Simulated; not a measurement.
The elements of this relaxed trial crystal are hidden behind letters.

```
lattice vectors (Å)
  -2.0601    2.0601    6.8393
   2.0601   -2.0601    6.8393
   2.0601    2.0601   -6.8393
fractional positions
X 0.7500 0.2500 0.5000
X 0.0000 0.0000 0.0000
Z 0.1645 0.6645 0.5000
Z 0.5855 0.5855 0.0000
Z 0.3355 0.8355 0.5000
Z 0.4145 0.4145 0.0000
```

These are results of DFT PBE, scalar-relativistic, plane waves, PAW, not measurements. Settings of the last relaxation (6-atom cell): 420 eV, 10×10×10 k points, Gaussian smearing of 0.10 eV, no spin polarisation.

- Space group: I4_1/amd (No. 141)
- Conventional cell: a = 4.120 Å, c = 13.679 Å
- Volume per atom: 19.35 Å³
- Density: 4.49 g/cm³
- Formation energy: +0.23 eV/atom
- Gap on the 10×10×10 mesh of the 6-atom cell: 0 eV (a metal)

Energies are uncorrected and count from the elements' standard states at the same level.

Task: X is a lanthanide and Z is an s-block element of period 2. Which elements are they?

Result: X = La, Z = Be, so the formula is LaBe2, here in the ThSi2 type. Density times volume gives a mean mass of 4.49 × 19.35/1.6605 = 52.3 u per atom, and this set has 52.3 u. Among the elements that the hints allow, only these give it. La is surrounded by 12 Be at 3.05–3.14 Å and 8 La at 3.99–4.12 Å; around Be lie 3 Be at 2.33–2.34 Å and 6 La at 3.05–3.14 Å.

Symmetry constrained the relaxation, so the result can be a saddle point. Another cell of the same search, in P3m1, lies 163 meV/atom lower, so this cell isn't the stable form at this level.

Time and hardware: 3 of the runs behind this (PBE cell relaxation; inputs of 6 atoms) took 40 s to 3.2 min of wall time each, on one thread of Intel Xeon at 2.7 GHz. Launch command: `dft run input.yaml --threads 1 --pin off --max-ram 2560MiB --backend cpu --events-out ev --progress --plain --runs-dir out`. The hosts were shared, and the program was a development build.
